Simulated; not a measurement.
Two states of CsFeTe

```xyz
6
Lattice="4.8393 0.0151 -0.0127 0.0151 4.8317 -0.0272 -0.0206 -0.0442 7.8293" Properties=species:S:1:pos:R:3 pbc="T T T"
Fe    3.8758    1.2086    3.9334
Fe    1.3456    3.4333    3.9261
Cs    1.5125    1.1261    1.4752
Cs    3.5700    3.4607    6.6252
Te    1.0280    1.1727    5.5693
Te    3.8837    3.3370    2.0700
```

The numbers come from plane-wave PAW DFT: LDA, with U = 2.22 eV and J = 0.44 eV on Fe d (all-electron-ortho-atomic projectors), 420 eV, 4×4×3 (shifted by 0.5, 0.5, 0 steps) k points, fermi-dirac occupations (width 0.1 eV). Nothing was relaxed.

State A: Fe1 up, Fe2 up (collinear spin). State B: Fe1 down, Fe2 up (collinear spin).

Task: Compare the two self-consistent states.

Result: State A is lower by 5.9 meV an atom at zero smearing.

```csv
state,free energy (meV/atom),largest moment in a small sphere (μB),net moment (μB/cell),gap on mesh (eV),pressure (GPa),largest force (eV/Å)
A,0.0,2.88,6.00,0.62,-0.3,2.64
B,6.4,2.81,0.00,0.88,-0.2,2.64
```

Origin: a cell with some sites substituted, so it need not be a known compound. Caveats: an odd or shifted mesh can miss the band edges, so this level's true gap may be smaller; no spin-orbit coupling, which can shift this gap by tenths of an eV; atoms or cell far from equilibrium; gaps of Fe, Co and Ni magnets come out low on these datasets.

Of two timed runs behind this (inputs of 6 atoms), the shorter took 82 s of wall time and the longer 3.3 min, on one thread (processor not recorded). The program was a development build.
